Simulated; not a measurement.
The calculation used an electronic-structure code, DFT PBE, scalar-relativistic, plane waves, PAW. All cells share a 420 eV cutoff and Γ-centred k meshes spaced at most about 0.3 Å⁻¹ (about 0.25 or finer for metals, 2π included). No spin polarisation.

Temperature and zero-point effects are left out.

Question: Order these relaxed structures of Lu₂SiNF₂ by energy, lowest first, with the energy over the lowest of them.
1.

Space group P4/nmm:1 (No. 129). a = 3.325 Å, b = 3.325 Å, c = 15.325 Å, α = 90.00°, β = 90.00°, γ = 90.00°
```csv
atom,site,symmetry,x,y,z
Lu,2c,4mm,0.0000,0.5000,0.6838
Lu,2c,4mm,0.5000,0.0000,0.9170
Si,2c,4mm,0.0000,0.5000,0.4323
N,2c,4mm,0.5000,0.0000,0.4539
F,2c,4mm,0.5000,0.0000,0.7696
F,2c,4mm,0.0000,0.5000,0.8558
```

2.

Space group P4mm (No. 99). a = 4.272 Å, b = 4.272 Å, c = 7.405 Å, α = 90.00°, β = 90.00°, γ = 90.00°
```csv
atom,site,symmetry,x,y,z
Lu,2c,2mm.,0.5000,0.0000,0.0647
Si,1a,4mm,0.0000,0.0000,0.7253
N,1b,4mm,0.5000,0.5000,0.1511
F,1b,4mm,0.5000,0.5000,0.7967
F,1a,4mm,0.0000,0.0000,0.1975
```

Answer: 1 (0 meV/atom), 2 (498 meV/atom). Counting F or N atoms around Lu and Si (for each partner element, those within 1.25 times its shortest distance or 1.15 times the sum of covalent radii, where it is the nearest in units of that sum or under 1.3; a plus sign parts groups by distance over the sum of covalent radii; the shortest distance is added where it exceeds 1.18 times the sum of covalent radii; a slash parts the counts of unlike sites): cell 1 has Lu 5/1+5, Si 1; cell 2 has Lu 4+2, Si 4+1 from 3.1 Å. Both come from invented guesses.

No dispersion correction is applied, so the spacing and binding between layers, chains or molecules are poorly described (P4mm), and this can change margins and order among such cells. In P4mm an odd number of electrons in the primitive cell allows no gap without spin; a larger cell or a magnetic state could open one. Cells relaxed within their symmetry can be saddle points. Some structure types and database cells were kept out of the candidates from the start, so a known form may be missing.
